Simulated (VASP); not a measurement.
# TlBr in VASP: one cell, several levels of theory

TlBr built on the CsCl prototype, under -0.9 % strain along x alone is computed at one geometry. Runs: PBE, r2SCAN. The results are then set beside those of the unnamed code for the same cell.

Code: VASP 6.6.1. PAW datasets, plane waves. (Simulation; spin polarisation is off.)

**1. The structure to begin with**

The cell comes from an earlier relaxation with r2SCAN in another program, then strained, with the atoms relaxed again.

It is tetragonal, P4/mmm (No. 123); a = 3.995 Å, c = 3.961 Å in the conventional setting, 31.61 Å³ an atom. Tl has 8 Br at 3.45 Å and 2 Tl at 3.96 Å; Br has 8 Tl at 3.45 Å and 2 Br at 3.96 Å.

Coordinates:

```cif
data_structure
_symmetry_space_group_name_H-M 'P4/mmm'
_symmetry_Int_Tables_number 123
_cell_length_a 3.9949
_cell_length_b 3.9949
_cell_length_c 3.9610
_cell_angle_alpha 90.000
_cell_angle_beta 90.000
_cell_angle_gamma 90.000
_cell_volume 63.21
loop_
_atom_site_label
_atom_site_type_symbol
_atom_site_symmetry_multiplicity
_atom_site_Wyckoff_symbol
_atom_site_fract_x
_atom_site_fract_y
_atom_site_fract_z
_atom_site_occupancy
Tl1 Tl 1 a 0.00000 0.00000 0.00000 1
Br1 Br 1 d 0.50000 0.50000 0.50000 1
```

**2. PBE at this geometry**

The input, INCAR:

```
ENCUT = 520.000000
SIGMA = 0.020000
EDIFF = 1.00e-07
GGA = PE
PREC = Accurate
IBRION = -1
ISIF = 2
ISMEAR = -1
NBANDS = 17
NELM = 120
NSW = 0
LASPH = .TRUE.
LCHARG = .TRUE.
LELF = .TRUE.
LWAVE = .FALSE.
LREAL = .FALSE.
```

The input, KPOINTS:

```
KPOINTS created by Atomic Simulation Environment
0
Gamma
6 6 6
0 0 0
```

The input, KPOINTS_OPT:

```
special points
4
Reciprocal
0.0000000000 0.0000000000 0.0000000000 1
0.0000000000 0.5000000000 0.0000000000 1
0.5000000000 0.5000000000 0.0000000000 1
0.5000000000 0.5000000000 0.5000000000 1
```

The input, POSCAR:

```
Tl Br
 1.0000000000000000
     3.9609516188999998    0.0000000000000000    0.0000000000000000
     0.0000000000000000    3.9949083397999998    0.0000000000000000
     0.0000000000000000    0.0000000000000000    3.9949083397999998
 Tl  Br
   1   1
Cartesian
  0.0000000000000000  0.0000000000000000  0.0000000000000000
  1.9804758094499999  1.9974541698999999  1.9974541698999999
```

Potentials: the recommended PBE PAW datasets, 20 valence electrons in the neutral cell.

On the command line:

```sh
$ mpirun -np 1 vasp_std
```

Printed to the terminal (iteration lines stand in OSZICAR):

```text
POSCAR found type information on POSCAR TlBr
 POSCAR found :  2 types and       2 ions
 LDA part: xc-table for (Slater+PW92), standard interpolation
 POSCAR, INCAR and KPOINTS ok, starting setup
 FFT: planning ... GRIDC
 FFT: planning ... GRID_SOFT
 FFT: planning ... GRID
 WAVECAR not read
 entering main loop
 Start KPOINTS_OPT (optional k-point list driver)
k-point batch [1-4\4]
```

OSZICAR:

```text
N       E                     dE             d eps       ncg     rms          rms(c)
DAV:   1     0.974019282442E+02    0.97402E+02   -0.97933E+03  1400   0.103E+03
DAV:   2    -0.207064158239E+01   -0.99473E+02   -0.95962E+02  1671   0.223E+02
DAV:   3    -0.577923840554E+01   -0.37086E+01   -0.36991E+01  1532   0.374E+01
DAV:   4    -0.580173529780E+01   -0.22497E-01   -0.22495E-01  1765   0.343E+00
DAV:   5    -0.580195999852E+01   -0.22470E-03   -0.22470E-03  1657   0.324E-01    0.277E+00
DAV:   6    -0.555800926266E+01    0.24395E+00   -0.37157E-01  1431   0.299E+00    0.161E+00
DAV:   7    -0.553266401752E+01    0.25345E-01   -0.12031E-01  1502   0.149E+00    0.863E-01
DAV:   8    -0.553332219220E+01   -0.65817E-03   -0.16474E-02  1557   0.812E-01    0.175E-01
DAV:   9    -0.553301973075E+01    0.30246E-03   -0.12521E-03  1522   0.189E-01    0.753E-02
DAV:  10    -0.553314827514E+01   -0.12854E-03   -0.28324E-04  1537   0.852E-02    0.215E-02
DAV:  11    -0.553314822674E+01    0.48395E-07   -0.25439E-05  1679   0.334E-02    0.635E-03
DAV:  12    -0.553314865967E+01   -0.43293E-06   -0.25560E-06  1537   0.787E-03    0.259E-03
DAV:  13    -0.553314868652E+01   -0.26847E-07   -0.18541E-07  1604   0.257E-03
   1 F= -.55331487E+01 E0= -.55331487E+01  d E =-.259583E-10
       N       E                     dE             ncg
DAV:   1     0.141883381730E+04   -0.19435E+04      136
DAV:   2     0.103462236885E+04   -0.38421E+03      173
DAV:   3     0.102170182783E+04   -0.12921E+02      165
DAV:   4     0.102164045869E+04   -0.61369E-01      174
DAV:   5     0.102163983933E+04   -0.61936E-03      165
DAV:   6     0.102163982644E+04   -0.12892E-04      174
DAV:   7     0.102163982611E+04   -0.32487E-06      166
DAV:   8     0.102163982611E+04   -0.67655E-08      132
```

The lines after F= are the extra pass for the points of KPOINTS_OPT, at fixed density; their E is not a total energy.

Parts of OUTCAR:

```text
k-points           NKPTS =     40   k-points in BZ     NKDIM =     40   number of bands    NBANDS=     17

   NELECT =      20.0000    total number of electrons

   dimension x,y,z NGX =    30 NGY =   30 NGZ =   30
   dimension x,y,z NGXF=    60 NGYF=   60 NGZF=   60

  energy-cutoff  :      520.00
  volume of cell :       63.21
      direct lattice vectors                 reciprocal lattice vectors
     3.960951619  0.000000000  0.000000000     0.252464583  0.000000000  0.000000000
     0.000000000  3.994908340  0.000000000     0.000000000  0.250318634  0.000000000
     0.000000000  0.000000000  3.994908340     0.000000000  0.000000000  0.250318634

 k-points in reciprocal lattice and weights: KPOINTS created by Atomic Simulation Env
   0.00000000  0.00000000  0.00000000       0.005
   0.16666667  0.00000000  0.00000000       0.009
   0.33333333  0.00000000  0.00000000       0.009
   0.50000000  0.00000000  0.00000000       0.005
   0.00000000  0.16666667  0.00000000       0.019
   0.16666667  0.16666667  0.00000000       0.037
   0.33333333  0.16666667  0.00000000       0.037
   0.50000000  0.16666667  0.00000000       0.019
[... 32 more k-points ...]

 E-fermi :   2.7537

 k-point     1 :       0.0000    0.0000    0.0000
  band No.  band energies     occupation
      1     -11.3647      2.00000
      2      -7.7506      2.00000
      3      -7.7416      2.00000
      4      -7.5709      2.00000
      5      -7.5709      2.00000
      6      -7.5705      2.00000
      7      -2.2894      2.00000
      8       1.0413      2.00000
      9       1.0413      2.00000
     10       1.1073      2.00000
     11       9.3441      0.00000
     12       9.4101      0.00000
     13       9.5475      0.00000
     14       9.5475      0.00000
     15       9.6268      0.00000
     16      13.4866      0.00000
     17      15.7209      0.00000

 k-point     2 :       0.1667    0.0000    0.0000
  band No.  band energies     occupation
      1     -11.3073      2.00000
      2      -7.7390      2.00000
      3      -7.7160      2.00000
      4      -7.5867      2.00000
      5      -7.5867      2.00000
      6      -7.5691      2.00000
      7      -2.5042      2.00000
      8       1.1580      2.00000
      9       1.1580      2.00000
     10       1.2376      2.00000
     11       7.5790      0.00000
     12       9.1847      0.00000
     13       9.1847      0.00000
     14       9.5186      0.00000
     15      10.9255      0.00000
     16      14.8567      0.00000
     17      15.4569      0.00000

 k-point     3 :       0.3333    0.0000    0.0000
  band No.  band energies     occupation
      1     -11.1867      2.00000
      2      -7.7336      2.00000
      3      -7.6491      2.00000
      4      -7.6179      2.00000
      5      -7.6179      2.00000
      6      -7.5662      2.00000
      7      -2.9303      2.00000
      8       1.4114      2.00000
      9       1.4114      2.00000
     10       1.7537      2.00000
     11       5.3895      0.00000
     12       8.4628      0.00000
     13       8.4628      0.00000
     14       9.9890      0.00000
     15      13.2921      0.00000
     16      13.6039      0.00000
     17      15.8048      0.00000

 k-point     4 :       0.5000    0.0000    0.0000
  band No.  band energies     occupation
      1     -11.1232      2.00000
      2      -7.7309      2.00000
      3      -7.6333      2.00000
      4      -7.6333      2.00000
      5      -7.6173      2.00000
      6      -7.5648      2.00000
      7      -3.1386      2.00000
      8       1.5503      2.00000
      9       1.5503      2.00000
     10       2.3366      2.00000
     11       4.1880      0.00000
     12       8.1058      0.00000
     13       8.1058      0.00000
     14      10.3625      0.00000
     15      12.7603      0.00000
     16      15.6095      0.00000
     17      15.8245      0.00000

[... the tables of k-points 5 to 40 left out ...]

  Total        0.5037235      0.4192940      0.4192940     -0.0000000      0.0000000     -0.0000000
  in kB       12.7670215     10.6271317     10.6271317     -0.0000000      0.0000000     -0.0000000
  external PRESSURE =      11.3404283 kB  Pullay stress =       0.0000000 kB

 POSITION                                       TOTAL-FORCE (eV/Angst)
 -----------------------------------------------------------------------------------
      0.00000      0.00000      0.00000         0.000000      0.000000      0.000000
      1.98048      1.99745      1.99745         0.000000      0.000000      0.000000
 -----------------------------------------------------------------------------------
    total drift:                                0.000000     -0.000000     -0.000000

  FREE ENERGIE OF THE ION-ELECTRON SYSTEM (eV)
  ---------------------------------------------------
  free  energy   TOTEN  =        -5.5331486865 eV

  energy  without entropy=       -5.5331486865  energy(sigma->0) =       -5.53314869
```

Hardware: 1 MPI rank of Intel Xeon Platinum 8488C, shared host.

The levels at the points of KPOINTS_OPT are read from vasprun.xml.

Band energies at the special points (eV, zero at the top of v, the last band that the electrons fill by count):

| point | v−1 | v | c | c+1 |
| --- | --- | --- | --- | --- |
| Γ | -1.32 | -1.25 | 6.98 | 7.05 |
| X | -0.77 | 0.00 | 1.88 | 5.70 |
| M | -2.91 | -0.73 | 4.80 | 4.88 |
| R | -1.91 | -1.91 | 2.11 | 2.17 |

PBE gives an indirect gap of 1.83 eV, from X to (0.50, 0.00, 0.00); the least direct gap is 1.85 eV. Pressure: 1.13 GPa; the forces vanish within 0.01 eV/Å.

Density in a lattice plane of the grid's cell (edges 3.96 and 3.99 Å, at 0.000 of the third edge), which holds Tl.

Values in e/Å³, 12 rows by 12 columns:
```
5.55 4.20 2.01 0.55 0.16 0.06 0.03 0.06 0.16 0.55 2.01 4.20
2.60 1.99 0.94 0.30 0.11 0.05 0.03 0.05 0.11 0.30 0.94 1.99
0.67 0.53 0.30 0.13 0.06 0.04 0.03 0.04 0.06 0.13 0.30 0.53
0.19 0.16 0.11 0.06 0.04 0.04 0.03 0.04 0.04 0.06 0.11 0.16
0.06 0.05 0.04 0.04 0.04 0.04 0.04 0.04 0.04 0.04 0.04 0.05
0.03 0.03 0.03 0.03 0.03 0.04 0.04 0.04 0.03 0.03 0.03 0.03
0.06 0.05 0.04 0.04 0.04 0.04 0.04 0.04 0.04 0.04 0.04 0.05
0.19 0.16 0.11 0.06 0.04 0.04 0.03 0.04 0.04 0.06 0.11 0.16
0.67 0.53 0.30 0.13 0.06 0.04 0.03 0.04 0.06 0.13 0.30 0.53
2.60 1.99 0.94 0.30 0.11 0.05 0.03 0.05 0.11 0.30 0.94 1.99
5.55 4.20 2.01 0.55 0.16 0.06 0.03 0.06 0.16 0.55 2.01 4.20
7.59 5.58 2.64 0.70 0.19 0.06 0.03 0.06 0.19 0.70 2.64 5.58
```
Columns run along the first of these edges and rows up along the second, over one cell in 12 and 12 even steps from the bottom left corner. Atoms in the plane (fractional): Tl at (0.00, 0.00).

ELF in the same plane.

Values, 12 rows by 12 columns:
```
0.07 0.12 0.36 0.45 0.30 0.10 0.03 0.10 0.30 0.45 0.36 0.12
0.28 0.36 0.45 0.37 0.22 0.06 0.02 0.06 0.22 0.37 0.45 0.36
0.47 0.45 0.37 0.25 0.10 0.04 0.03 0.04 0.10 0.25 0.37 0.45
0.33 0.30 0.21 0.10 0.04 0.03 0.03 0.03 0.04 0.10 0.21 0.30
0.12 0.10 0.06 0.04 0.03 0.03 0.03 0.03 0.03 0.04 0.06 0.10
0.03 0.03 0.02 0.03 0.03 0.03 0.04 0.03 0.03 0.03 0.02 0.03
0.12 0.10 0.06 0.04 0.03 0.03 0.03 0.03 0.03 0.04 0.06 0.10
0.33 0.30 0.21 0.10 0.04 0.03 0.03 0.03 0.04 0.10 0.21 0.30
0.47 0.45 0.37 0.25 0.10 0.04 0.03 0.04 0.10 0.25 0.37 0.45
0.28 0.36 0.45 0.37 0.22 0.06 0.02 0.06 0.22 0.37 0.45 0.36
0.07 0.12 0.36 0.45 0.30 0.10 0.03 0.10 0.30 0.45 0.36 0.12
0.51 0.07 0.28 0.47 0.33 0.12 0.03 0.12 0.33 0.47 0.28 0.07
```
Columns run along the first of these edges and rows up along the second, over one cell in 12 and 12 even steps from the bottom left corner. Atoms in the plane (fractional): Tl at (0.00, 0.00).

Both are smooth fields of the valence electrons: close to the nuclei they are not physical.

Outside the cores ELF peaks at 0.88 in the shell around Br, 0.8 Å from Br.

**3. r2SCAN**

The input, INCAR:

```
ENCUT = 520.000000
SIGMA = 0.010000
EDIFF = 1.00e-07
ALGO = Normal
METAGGA = R2SCAN
PREC = Accurate
IBRION = -1
ISIF = 2
ISMEAR = 0
NBANDS = 17
NELM = 120
NSW = 0
LASPH = .TRUE.
LCHARG = .TRUE.
LELF = .TRUE.
LWAVE = .FALSE.
LREAL = .FALSE.
```

KPOINTS is that of step 2.

KPOINTS_OPT is that of step 2.

POSCAR is that of step 2.

On the command line:

```sh
$ mpirun -np 1 vasp_std
```

Standard output, without the iteration lines:

```text
POSCAR found type information on POSCAR TlBr
 POSCAR found :  2 types and       2 ions
 -----------------------------------------------------------------------------
|                                                                             |
|                                                                             |
|     You enforced a specific xc type in the INCAR file but a different       |
|     I HOPE YOU KNOW WHAT YOU ARE DOING!                                     |
|                                                                             |
 -----------------------------------------------------------------------------

 LDA part: xc-table for (None), standard interpolation
 POSCAR, INCAR and KPOINTS ok, starting setup
 FFT: planning ... GRIDC
 FFT: planning ... GRID_SOFT
 FFT: planning ... GRID
 WAVECAR not read
 entering main loop
 Start KPOINTS_OPT (optional k-point list driver)
k-point batch [1-4\4]
```

OSZICAR:

```text
N       E                     dE             d eps       ncg     rms          rms(c)
DAV:   1     0.318900830293E+02    0.31890E+02   -0.99695E+03  1400   0.105E+03
DAV:   2    -0.698238450037E+02   -0.10171E+03   -0.98126E+02  1669   0.228E+02
DAV:   3    -0.736316599224E+02   -0.38078E+01   -0.37976E+01  1549   0.385E+01
DAV:   4    -0.736545276348E+02   -0.22868E-01   -0.22866E-01  1784   0.347E+00
DAV:   5    -0.736547754528E+02   -0.24782E-03   -0.24782E-03  1662   0.343E-01    0.244E+00
DAV:   6    -0.684213470766E+02    0.52334E+01   -0.16047E+00  1386   0.109E+01    0.276E+00
DAV:   7    -0.683755562466E+02    0.45791E-01   -0.15505E-01  1594   0.207E+00    0.150E+00
DAV:   8    -0.683770290799E+02   -0.14728E-02   -0.35216E-02  1520   0.126E+00    0.452E-01
DAV:   9    -0.683802102642E+02   -0.31812E-02   -0.65406E-03  1534   0.585E-01    0.148E-01
DAV:  10    -0.683802850902E+02   -0.74826E-04   -0.39731E-04  1702   0.130E-01    0.437E-02
DAV:  11    -0.683803489593E+02   -0.63869E-04   -0.87389E-05  1553   0.717E-02    0.161E-02
DAV:  12    -0.683803491416E+02   -0.18229E-06   -0.42931E-06  1601   0.112E-02    0.299E-03
DAV:  13    -0.683803493170E+02   -0.17538E-06   -0.23243E-07  1663   0.264E-03    0.127E-03
DAV:  14    -0.683803493457E+02   -0.28651E-07   -0.54471E-08   926   0.167E-03
   1 F= -.68380349E+02 E0= -.68380349E+02  d E =-.127946E-83
       N       E                     dE             ncg
DAV:   1     0.139126235986E+04   -0.19711E+04      136
DAV:   2     0.991524835124E+03   -0.39974E+03      173
DAV:   3     0.978300685653E+03   -0.13224E+02      165
DAV:   4     0.978234880925E+03   -0.65805E-01      165
DAV:   5     0.978234100946E+03   -0.77998E-03      174
DAV:   6     0.978234083055E+03   -0.17891E-04      182
DAV:   7     0.978234082590E+03   -0.46482E-06      166
DAV:   8     0.978234082579E+03   -0.11252E-07      141
```

Parts of OUTCAR:

```text
k-points           NKPTS =     40   k-points in BZ     NKDIM =     40   number of bands    NBANDS=     17

   NELECT =      20.0000    total number of electrons

   dimension x,y,z NGX =    30 NGY =   30 NGZ =   30
   dimension x,y,z NGXF=    60 NGYF=   60 NGZF=   60

  energy-cutoff  :      520.00
  volume of cell :       63.21
      direct lattice vectors                 reciprocal lattice vectors
     3.960951619  0.000000000  0.000000000     0.252464583  0.000000000  0.000000000
     0.000000000  3.994908340  0.000000000     0.000000000  0.250318634  0.000000000
     0.000000000  0.000000000  3.994908340     0.000000000  0.000000000  0.250318634

 k-points in reciprocal lattice and weights: KPOINTS created by Atomic Simulation Env
   0.00000000  0.00000000  0.00000000       0.005
   0.16666667  0.00000000  0.00000000       0.009
   0.33333333  0.00000000  0.00000000       0.009
   0.50000000  0.00000000  0.00000000       0.005
   0.00000000  0.16666667  0.00000000       0.019
   0.16666667  0.16666667  0.00000000       0.037
   0.33333333  0.16666667  0.00000000       0.037
   0.50000000  0.16666667  0.00000000       0.019
[... 32 more k-points ...]

 E-fermi :   2.1919

 k-point     1 :       0.0000    0.0000    0.0000
  band No.  band energies     occupation
      1     -12.1662      2.00000
      2      -8.4063      2.00000
      3      -8.3971      2.00000
      4      -8.2216      2.00000
      5      -8.2216      2.00000
      6      -8.2210      2.00000
      7      -2.5363      2.00000
      8       0.6819      2.00000
      9       0.6819      2.00000
     10       0.7488      2.00000
     11       9.5751      0.00000
     12       9.6480      0.00000
     13       9.7468      0.00000
     14       9.7468      0.00000
     15       9.8261      0.00000
     16      13.9649      0.00000
     17      16.1394      0.00000

 k-point     2 :       0.1667    0.0000    0.0000
  band No.  band energies     occupation
      1     -12.1072      2.00000
      2      -8.3945      2.00000
      3      -8.3715      2.00000
      4      -8.2373      2.00000
      5      -8.2373      2.00000
      6      -8.2196      2.00000
      7      -2.7842      2.00000
      8       0.7974      2.00000
      9       0.7974      2.00000
     10       0.9134      2.00000
     11       7.7354      0.00000
     12       9.3727      0.00000
     13       9.3727      0.00000
     14       9.7564      0.00000
     15      11.2185      0.00000
     16      15.3400      0.00000
     17      15.8939      0.00000

 k-point     3 :       0.3333    0.0000    0.0000
  band No.  band energies     occupation
      1     -11.9837      2.00000
      2      -8.3894      2.00000
      3      -8.3040      2.00000
      4      -8.2683      2.00000
      5      -8.2683      2.00000
      6      -8.2167      2.00000
      7      -3.2633      2.00000
      8       1.0465      2.00000
      9       1.0465      2.00000
     10       1.4743      2.00000
     11       5.4998      0.00000
     12       8.6334      0.00000
     13       8.6334      0.00000
     14      10.2457      0.00000
     15      13.6875      0.00000
     16      13.9701      0.00000
     17      16.2380      0.00000

 k-point     4 :       0.5000    0.0000    0.0000
  band No.  band energies     occupation
      1     -11.9187      2.00000
      2      -8.3868      2.00000
      3      -8.2836      2.00000
      4      -8.2836      2.00000
      5      -8.2717      2.00000
      6      -8.2153      2.00000
      7      -3.4934      2.00000
      8       1.1823      2.00000
      9       1.1823      2.00000
     10       2.0324      2.00000
     11       4.3224      0.00000
     12       8.2700      0.00000
     13       8.2700      0.00000
     14      10.6355      0.00000
     15      13.0945      0.00000
     16      16.1487      0.00000
     17      16.2569      0.00000

[... the tables of k-points 5 to 40 left out ...]

  Total        0.1474147      0.0571026      0.0571026     -0.0000000      0.0000000      0.0000000
  in kB        3.7362690      1.4472823      1.4472823     -0.0000000      0.0000000      0.0000000
  external PRESSURE =       2.2102778 kB  Pullay stress =       0.0000000 kB

 POSITION                                       TOTAL-FORCE (eV/Angst)
 -----------------------------------------------------------------------------------
      0.00000      0.00000      0.00000         0.000000      0.000000      0.000000
      1.98048      1.99745      1.99745         0.000000      0.000000      0.000000
 -----------------------------------------------------------------------------------
    total drift:                                0.000000     -0.000000     -0.000000

  FREE ENERGIE OF THE ION-ELECTRON SYSTEM (eV)
  ---------------------------------------------------
  free  energy   TOTEN  =       -68.3803493457 eV

  energy  without entropy=      -68.3803493457  energy(sigma->0) =      -68.38034935
```

Hardware: 1 MPI rank of Intel Xeon Platinum 8488C, shared host.

The levels at the points of KPOINTS_OPT are read from vasprun.xml.

Levels at the named points, in eV from the top of band v (v: the last filled band by count, c: the next):

| point | v−1 | v | c | c+1 |
| --- | --- | --- | --- | --- |
| Γ | -1.37 | -1.31 | 7.52 | 7.59 |
| X | -0.83 | 0.00 | 2.32 | 6.17 |
| M | -2.95 | -0.79 | 5.20 | 5.29 |
| R | -1.98 | -1.98 | 2.48 | 2.54 |

The r2SCAN gap is 2.27 eV and indirect (X to (0.50, 0.00, 0.00)), with 2.29 eV as the least direct one. The pressure is 0.22 GPa; the forces vanish within 0.01 eV/Å.

**4. Results**

```
 level  gap (eV)  pressure (GPa)  unnamed: gap (eV)  unnamed: pressure (GPa)
   PBE      1.83            1.13              1.82                    1.17
r2SCAN      2.27            0.22              2.26                    0.25
```

The gap runs from 1.83 eV (PBE) to 2.27 eV (r2SCAN). Spin-orbit coupling is left out, though the cell holds Tl (Z = 81); in an element this heavy it can shift bands and gaps by tenths of an eV. At this one volume the pressure spans 0.2 GPa (r2SCAN) to 1.1 GPa (PBE): PBE wants the largest cell and r2SCAN the smallest. The two programs agree on the gap within 0.02 eV, far less than the spread between functionals. Each program uses its own PAW datasets and cutoff.

Wall time of the runs with 2 atoms in the input: PBE single point, 33 s; r2SCAN single point, 2.2 min. They ran on one MPI rank of Intel Xeon Platinum 8488C. Each time covers all that its run computed. The machines were shared with other jobs, which can slow a run.
